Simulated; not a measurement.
La₃Hf₂O₃, before and after

The guess for La₃Hf₂O₃ was made by a generator: species swapped into a database cell of Rb3Sb2Au3 (R-3m, No. 166), with La on the Rb sites, Hf on the Sb sites and O on the Au sites. Lengths were set from tabulated atomic sizes, so they are only a guess.

start.cif

```cif
data_structure
_symmetry_space_group_name_H-M 'R-3m:H'
_symmetry_Int_Tables_number 166
_cell_length_a 5.5537
_cell_length_b 5.5537
_cell_length_c 18.6961
_cell_angle_alpha 90.000
_cell_angle_beta 90.000
_cell_angle_gamma 120.000
_cell_volume 499.39
loop_
_atom_site_label
_atom_site_type_symbol
_atom_site_symmetry_multiplicity
_atom_site_Wyckoff_symbol
_atom_site_fract_x
_atom_site_fract_y
_atom_site_fract_z
_atom_site_occupancy
La1 La 3 b 0.66667 0.33333 0.83333 1
La2 La 6 c 0.33333 0.66667 0.74797 1
Hf1 Hf 6 c 0.33333 0.66667 0.91377 1
O1 O 9 e 0.50000 0.00000 0.00000 1
```

Computed with DFT PBE, scalar-relativistic, plane waves, PAW. Cutoff 420 eV, Gaussian smearing, Γ-centred meshes. Cell and atoms relax first on a coarse mesh, the cell is then made exact in the group found at 0.06 to 0.08 Å, and last on a converged mesh; the steps can't lower the symmetry of their start. No spin polarisation.

end.cif

```cif
data_structure
_symmetry_space_group_name_H-M 'R-3m:H'
_symmetry_Int_Tables_number 166
_cell_length_a 6.0355
_cell_length_b 6.0355
_cell_length_c 20.4409
_cell_angle_alpha 90.000
_cell_angle_beta 90.000
_cell_angle_gamma 120.000
_cell_volume 644.84
loop_
_atom_site_label
_atom_site_type_symbol
_atom_site_symmetry_multiplicity
_atom_site_Wyckoff_symbol
_atom_site_fract_x
_atom_site_fract_y
_atom_site_fract_z
_atom_site_occupancy
La1 La 3 b 0.66667 0.33333 0.83333 1
La2 La 6 c 0.33333 0.66667 0.78989 1
Hf1 Hf 6 c 0.33333 0.66667 0.95649 1
O1 O 9 e 0.50000 0.00000 0.00000 1
```

The symmetry stays R-3m (No. 166). The volume per atom grows by 29.1 %, from 20.8 to 26.9 Å³. The shortest distance goes from 2.27 Å (Hf–O) to 1.96 Å (Hf–O).

| Quantity | Value |
| --- | --- |
| Volume per atom | 26.87 Å³ |
| Density | 6.35 g/cm³ |
| Formation energy | −1.51 eV/atom |
| Gap on the 6×6×6 mesh of the 8-atom cell | 0 eV (a metal) |

Formation energies are uncorrected and refer to the elements' standard structures at the same level (O₂ as a molecule).

The last run used Gaussian smearing of 0.10 eV. These runs have no spin–orbit coupling, which can matter for Hf. An odd number of electrons in the primitive cell allows no gap without spin; a larger cell or a magnetic state could open one. The cell is a metal run without spin; a magnetic state may lie lower. Symmetry constrained the relaxation, so the result can be a saddle point. Another cell of the same search, in R-3m, lies 287 meV/atom lower, so this cell isn't the stable form at this level.

Time and hardware: 3 of the runs behind this (PBE cell relaxation; inputs of 8 atoms) took 3 to 4.5 min of wall time each, on one thread of Arm Neoverse V2. Launch command: `dft run input.yaml --threads 1 --pin off --max-ram 2560MiB --backend cpu --events-out ev --progress --plain --runs-dir out`. The hosts were shared with other jobs. The program was a development build.
